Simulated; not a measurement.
**A Y vacancy next to a N vacancy in rocksalt YN, 62 atoms, charge 0**

All numbers come from an electronic-structure code (PAW, plane waves, no spin–orbit coupling) at the single k point (¼, ¼, ¼) without its symmetry partners. The atoms were relaxed with PBEsol in a fixed cell; other functionals are single points on those atoms unless said otherwise. The valence top and gap of the host come from its small cell on a dense mesh, with the band extrema sought between the mesh points, lined up by the mean potential, PBEsol gap 0.07 eV, HSE06 gap 1.05 eV.

Relaxed structure:

```
N Y
1.0
     9.71290    0.00000    0.00000
     0.00000    9.71290    0.00000
     0.00000    0.00000    9.71290
N Y
31 31
Cartesian
  2.4194 0.0043 0.0015
  2.4157 0.0039 4.8587
  2.4164 4.8613 0.0007
  7.2937 0.0039 0.0015
  7.3152 0.0048 4.8582
  7.3155 4.8606 0.0027
  7.5068 4.8622 4.8598
  0.0024 2.4327 0.0018
  0.0636 2.4473 4.8578
  0.0030 7.2879 0.0017
  0.0683 7.2764 4.8576
  4.8497 2.4106 9.7127
  4.8180 2.2716 4.8561
  4.8503 7.3096 0.0043
  4.8183 7.4447 4.8620
  0.0026 0.0047 2.4298
  0.0034 0.0045 7.2854
  0.0645 4.8605 2.4444
  0.0694 4.8601 7.2731
  4.8496 0.0022 2.4085
  4.8505 0.0071 7.3072
  4.8180 4.8581 2.2692
  4.8188 4.8643 7.4413
  2.4367 2.4629 2.4598
  2.4345 2.4563 7.2638
  2.4349 7.2668 2.4537
  2.4336 7.2613 7.2585
  7.2731 2.4517 2.4493
  7.2726 2.4510 7.2658
  7.2726 7.2686 2.4484
  7.2721 7.2677 7.2649
  9.6892 0.0024 9.7124
  9.6600 0.0020 4.8561
  9.6595 4.8588 9.7120
  9.6161 4.8589 4.8562
  4.8746 0.0020 9.7120
  4.9032 0.0028 4.8565
  4.9035 4.8593 9.7128
  2.4420 2.3986 0.0005
  2.4745 2.2720 4.8583
  2.4412 7.3192 9.7114
  2.4716 7.4498 4.8531
  7.2665 2.4325 9.7114
  7.1978 2.4711 4.8557
  7.2659 7.2837 9.7094
  7.1959 7.2436 4.8553
  2.4422 0.0034 2.3960
  2.4409 0.0017 7.3163
  2.4748 4.8605 2.2687
  2.4707 4.8558 7.4467
  7.2668 0.0014 2.4292
  7.2656 9.7126 7.2812
  7.1973 4.8587 2.4695
  7.1943 4.8582 7.2392
  9.7093 2.4468 2.4439
  9.7082 2.4453 7.2680
  9.7090 7.2704 2.4424
  9.7090 7.2703 7.2675
  4.8448 2.4764 2.4738
  4.8435 2.4744 7.2399
  4.8438 7.2429 2.4713
  4.8416 7.2380 7.2347
```

Chemical potentials μ are those of reference phases of the elements at zero temperature by the same functional (the usual solids, diamond for C, grey Sn, and the molecules H2, N2, O2, F2, Cl2, Br2 and S8).

| functional | E(defect) − E(host) − Σ nμ + q·E_VBM (eV) | monopole (eV) | alignment (eV) | formation energy at E_F = VBM (eV) | moment (μB) | wall time, shared host |
| --- | --- | --- | --- | --- | --- | --- |
| PBEsol | 8.99 | 0.00 | 0.00 | 8.99 | 0 (no spin) | 62 s on 7 threads of Neoverse-V2 (relaxation) |

(1) Estimate the formation energy and moment that HSE06 gives on these atoms.

HSE06 one-electron levels near the gap (the ten most localised at most), from the host's valence top:

```
level (eV)  spin  filling  atoms sharing it  element of the atom with most weight
     -0.01  both     2.00               7.9                                     N
      1.30  both     0.00              10.4                                     Y
```

All elements are taken at their own reference at once; growth conditions shift these energies, within the limits that competing phases set.

One k point and a cell of this size can leave errors of several tenths of an eV in such numbers.

Answers

(1) 9.21 eV at E_F = VBM, moment 0 (no spin).
